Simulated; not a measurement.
This is a single-point calculation with the program on SnSe (GeS-type puckered monolayer); the level of theory is r2SCAN+SOC. The cell was relaxed with r2SCAN and then strained (uniaxial -1.0 % along x, other directions held), with the atoms relaxed again with r2SCAN; k points keep the names of the unstrained zone.

Input (YAML):
```yaml
crystal:
  lattice:
    - [4.5596514529, 0.0, 0.0]
    - [0.0, 4.1611549291, 0.0]
    - [0.0, 0.0, 28.9676653036]
  atoms:
    - { symbol: Sn, position: [0.0957567789, 0.0, 0.3783413598] }
    - { symbol: Se, position: [0.5042432211, 0.5, 0.3696364566] }
    - { symbol: Sn, position: [0.5957567789, 0.5, 0.2775623798] }
    - { symbol: Se, position: [0.0042432211, 0.0, 0.286267283] }
  periodic: [true, true, false]
kpoints:
  mp_grid: { grid: [6, 6, 1] }
  band_path:
    path:
      - [0.0, 0.0, 0.0]
      - [0.5, 0.0, 0.0]
      - [0.5, 0.5, 0.0]
      - [0.0, 0.5, 0.0]
      - [0.4, 0.0, 0.0]
      - [0.393229, 0.0, 0.0]
      - [0.0, 0.408854, 0.0]
    npoints: 1
hamiltonian:
  xc: r2scan
scf:
  occupations: { method: fermi_dirac, width: 0.02 }
  n_extra_bands: 10
magnetization:
  noncollinear: true
  spin_orbit: true
output:
  forces: true
  stress: true
  eigenvalues: true
```

Wall time 13 s on 1 × NVIDIA H100 80GB HBM3 with 2 threads of AMD EPYC 7R13 Processor (Zen 3), on a shared host, load about 0.7 per core; peak host memory 2.1 GiB.

The output, standing remarks left out:
```
scf.n_extra_bands = 10 over 60 filled bands (N_el = 60.0): the run solves 70 bands
Pseudopotential: Sn, paw_fr, valence charge 14, recommended cutoff 500 eV (meta_gga)
Pseudopotential: Se, paw_fr, valence charge 16, recommended cutoff 500 eV (meta_gga)
Functional definition: r2SCAN
Crystal: 4 atoms, lattice volume = 549.616 Å³
Basis set: ecut = 500 eV, 14003 PW (Γ)
Symmetry: 4 space group operations + 4 with time reversal
Magnetic group: BNS 31.124 (UNI 222)
k-points: 16 of 36 (time reversal used)
preconditioner: auto → Resta (q_TF=auto, 1.886 Å⁻¹)  ε∞=1.6  [insulator: Δε(μ)=2.014 eV  σ=0.020 eV  ℏωp=7.1 eV]
SCF converged after 9 iterations
Free energy (F): -23008.042458 eV
Fermi energy:    -3.944996 eV
--- Per-component energies (eV) ---
  E_band       = -1782.919641
  E_kinetic    = 607.570163
  E_local      = -103304.314759
  E_nonlocal   = -1256.548192
  E_hartree    = 51435.948988
  E_xc         = -947.513800
  E_vxc        = -421.419558
  E_paw        = -12135.726005
  E_vpaw       = -304.101334
  E_vtau       = 24.007340
  E_ewald      = 42594.545336
  E_core_change = -2.003772
--- Forces (eV/Å), atoms counted from 1 ---
  atom   1  Sn      0.00666      0.00000    -0.00653
  atom   2  Se    -0.00666      0.00000    -0.00273
  atom   3  Sn      0.00666      0.00000      0.00653
  atom   4  Se    -0.00666      0.00000      0.00273
--- 2D stress c σ (N/m, compression-positive) ---
        0.179091       0.000000       0.000000
        0.000000       0.172383       0.000000
        0.000000       0.000000       0.000000
  P = ½ c Tr σ = 0.1757 N/m
```

bands.tsv, columns around the gap (it counts bands from 0):
```tsv
# k_distance	band_50	band_51	band_52	band_53	band_54	band_55	band_56	band_57	band_58	band_59	band_60	band_61	band_62	band_63	band_64	band_65	band_66	band_67
# fermi_ev = -3.944996
# [0, 0, 0] at k_distance = 0.000000
# [0.5, 0, 0] at k_distance = 0.688998
# [0.5, 0.5, 0] at k_distance = 1.443979
# [0, 0.5, 0] at k_distance = 2.132978
# [0.4, 0, 0] at k_distance = 3.067759
# [0.393229, 0, 0] at k_distance = 3.077090
# [0, 0.408854, 0] at k_distance = 3.898520
# levels_relative_to = fermi_ev
0.000	-4.043	-4.043	-3.691	-3.691	-2.645	-2.645	-2.355	-2.355	-0.965	-0.965	0.939	0.939	2.567	2.567	2.985	2.985	3.603	3.603
0.689	-3.199	-3.199	-2.647	-2.647	-2.647	-2.647	-1.076	-1.076	-1.076	-1.076	1.204	1.204	1.204	1.204	2.319	2.319	2.319	2.319
1.444	-5.067	-5.067	-4.178	-4.178	-4.047	-4.047	-2.360	-2.360	-2.242	-2.242	2.688	2.688	2.786	2.786	4.044	4.044	4.085	4.085
2.133	-3.405	-3.405	-2.739	-2.739	-2.736	-2.736	-1.550	-1.550	-1.467	-1.467	0.890	0.890	1.035	1.035	1.872	1.872	1.953	1.953
3.068	-2.995	-2.995	-2.864	-2.864	-2.435	-2.435	-1.529	-1.529	-0.735	-0.735	0.845	0.845	1.788	1.788	2.128	2.128	2.329	2.329
3.077	-3.010	-3.010	-2.861	-2.861	-2.427	-2.427	-1.550	-1.550	-0.733	-0.733	0.844	0.844	1.818	1.818	2.122	2.122	2.317	2.317
3.899	-3.503	-3.388	-2.941	-2.854	-2.603	-2.570	-1.680	-1.641	-1.327	-1.304	0.628	0.740	1.540	1.638	1.755	1.835	2.132	2.201
```
In order the rows are Γ, X, S, Y, Γ–X (0.80), Γ–X (0.79), Γ–Y (0.82).

r2SCAN+SOC gives an indirect gap of 1.36 eV, from Γ–X (0.79 of the way from Γ) to Γ–Y (0.82 of the way from Γ); the least direct gap is 1.58 eV at Γ–X (0.79 of the way from Γ). The gap is the least over the mesh and the extra points. The mean in-plane stress is +0.18 N/m (compression positive), so r2SCAN+SOC would enlarge the cell's area.

No magnetic order and no zero-point or thermal motion; the cell was built from a prototype and may be hypothetical.
